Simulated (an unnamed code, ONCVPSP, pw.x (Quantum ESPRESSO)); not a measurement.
**Equation-of-state test of one ONCV potential (phosphorus (P))**

phosphorus (P), optimised norm-conserving Vanderbilt (ONCV), made with ONCVPSP 4.0.1.1 (patched build) (PBE, scalar-relativistic). Core [Ne], reference 3s1.75 3p3.25. Waves: 3s: rc 1.70 bohr, ncon 4, nbas 7, qcut 5.5 1/bohr, 1 projector; 3p: rc 1.30 bohr, ncon 3, nbas 6, qcut 7.2 1/bohr, 2 projectors, debl 3.6 Ha; d scattering state at 0.25 Ha: rc 1.40 bohr, ncon 3, nbas 7, qcut 8.3 1/bohr, 3 projectors, debl 0.6 Ha. Local part: polynomial inside 1.25 bohr (lpopt 5, dvloc0 -1 Ha). Core correction: none.

Atomic tests: cutoffs needed: 13 Ha and 27 Ha (the cutoffs (Ha) at which the residual kinetic energy of the hardest occupied pseudo-wave falls to 1 and 0.1 mHa per electron) The cutoffs count occupied waves only; projector 2 of the p channel, the hardest unoccupied one, needs 94 Ha at the loose tolerance.; ghost test: no bound ghost flagged; GHOST(+) flags only above 600 eV; largest excitation error: +200 meV (all-electron minus pseudo) for 3s1 3p0, out of 4 test configurations.

Crystal test: sc P in pw.x 7.5, no spin, 13³ k-points, Fermi–Dirac smearing 0.01 Ry, cutoffs 65/260 Ry. The reference is all-electron LAPW (unnamed code) with the same functional, mesh and smearing; V0 and B0 come from Birch–Murnaghan fits to the pressures at five volumes. Errors are pseudo minus all-electron; Δ is the rms difference of the E(V) curves that follow from these fits, minima aligned, over ±6 % about the mean V0. Mesh and smearing are coarse, so the numbers serve the comparison and aren't converged zero-temperature values; the lattice is a test structure that the element need not adopt.

```tsv
V (Å³/atom)	P all-electron (GPa)	P pseudo (GPa)
13.890	7.01	6.68
14.255	3.42	3.08
14.621	0.27	-0.05
14.987	-2.41	-2.69
15.352	-4.62	-4.87
```

All-electron: a0 = 2.447 Å (V0 = 14.66 Å³/atom), B0 = 113.3 GPa.

Pseudopotential: mean pressure error (GPa): -0.30; a0 (Å): 2.445; a0 error (%): -0.09; B0 error (%): +0.6; Δ (meV/atom): 1.0.

At the middle volume, how do free energy and pressure move when the wave cutoff is lowered (ecutrho kept at four times it)?

| cutoff (Ry) | shift of F (meV/atom) | shift of P (GPa) |
| --- | --- | --- |
| 29 | +74.2 | -0.40 |
| 39 | +30.5 | -0.89 |
| 52 | +1.8 | -0.15 |

The run at the middle volume (84 k-points, 7 iterations) took about 11 s on one core of a shared host (Neoverse-N1, 64 threads, 124 GiB, load 58).
